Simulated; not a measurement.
The computed numbers are results of PBE, scalar-relativistic (no spin polarisation) in a plane-wave PAW code at 420 eV, 8×8×4 k-mesh, Gaussian smearing of 0.05 eV; PAW files: the program's generated set soft_2.

A crystal of composition XSb, relaxed at this level of theory, gives this pattern between 10° and 80°.

Cu Kα1 powder pattern (kinematic, no thermal factors).
2θ (°) (relative intensity): 18.40 (100), 27.48 (50), 32.16 (100), 33.28 (46), 37.31 (17), 42.80 (90), 46.95 (17), 50.06 (14), 56.72 (6), 57.34 (19), 58.05 (18), 60.16 (8), 64.73 (26), 66.72 (24), 67.28 (12), 69.88 (5), 70.42 (5), 74.13 (18), 77.16 (8), 79.01 (7), 79.54 (2)

**Question.** Which lattice and cell does the pattern come from?

**Answer.** Hexagonal, space group P6_3/mmc (No. 194), a = 5.562 Å, b = 5.562 Å, c = 6.486 Å, α = 90.00°, β = 90.00°, γ = 120.00°. The line positions fix the lattice at most, not the space group, and lines under 1 % of the strongest aren't listed; this is the group of the computed cell.

A compound XSb has these computed properties.

- Band gap: zero (semimetal)
- Density of states at the Fermi level: about 0.0005 states/(eV·atom) (so small a value isn't resolved on this mesh)
- Bader charges: X 1.52; Sb -1.52 e
- f electrons (orthogonalised atomic orbitals): X 0.17
- Formation energy from the elements (0 K, uncorrected): -1.03 eV/atom
- Bulk modulus (Birch–Murnaghan): 39 GPa
- Pressure derivative B0′: 4.2

Sites: X on 2c, Sb on 2d.

**Question.** Which element is X?
A. Cs
B. Ba
C. La
D. Pr

**Answer.** C. X is La, so the compound is LaSb.

This is a trial structure; measured cells of the compound in the Crystallography Open Database are in space group Fm-3m (rock salt).

Spin–orbit coupling, which matters for such heavy elements, is left out.

Wall-clock times with 4 atoms in the input, where recorded: PBE fixed-volume relaxation (7 runs), 12 to 21 s each; PBE single point, 40 s. They ran on 2 threads of Arm Neoverse V2. Launch command: `dft run input.yaml --threads 2 --pin off --max-ram 2662MiB --backend cpu --events-out ev --progress --plain --runs-dir out`. This isn't a like-for-like benchmark. The hosts were shared, so the times are rough. The program was a development build.
